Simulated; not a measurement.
System: LiH (rock salt type), 2 atoms in the cell.

```
CELL_PARAMETERS angstrom
0.00000 2.01000 2.01000
2.01000 0.00000 2.01000
2.01000 2.01000 0.00000
ATOMIC_POSITIONS crystal
Li 0.00000 0.00000 0.00000
H 0.50000 0.50000 0.50000
```

All numbers below come from r²SCAN, all-electron LAPW, point nucleus (development build).

k-mesh 6×6×6 Γ-centred; Fermi–Dirac smearing of 0.02 eV; no spin polarisation.

**Question.** How large is the gap on this mesh, is it direct, and where do the band edges lie (fractions of the reciprocal vectors of this cell)?

**Answer.** 3.64 eV, direct at (0.000, -0.500, -0.500).

**Question.** List the levels near the gap at (0.000, 0.000, 0.000), (0.000, 0.000, 0.167), (0.000, 0.000, 0.333), (0.000, 0.167, 0.167), (0.000, 0.333, 0.333), (0.000, -0.500, -0.500), in eV from the top of the valence band (v1 is the highest filled band, c1 the lowest empty one).

**Answer.** 
```csv
k,v2,v1,c1,c2,c3
"(0.000, 0.000, 0.000)",-45.60,-5.49,17.40,19.10,19.10
"(0.000, 0.000, 0.167)",-45.59,-4.98,13.40,17.32,18.25
"(0.000, 0.000, 0.333)",-45.57,-3.62,7.99,15.52,17.68
"(0.000, 0.167, 0.167)",-45.59,-4.79,14.15,15.73,15.73
"(0.000, 0.333, 0.333)",-45.56,-2.62,8.02,12.72,12.72
"(0.000, -0.500, -0.500)",-45.54,0.00,3.64,11.69,11.69
```

A gap read on the mesh is an upper bound of this method's gap, since the mesh can miss a band edge. Semilocal functionals give gaps that mostly lie well below measured ones.
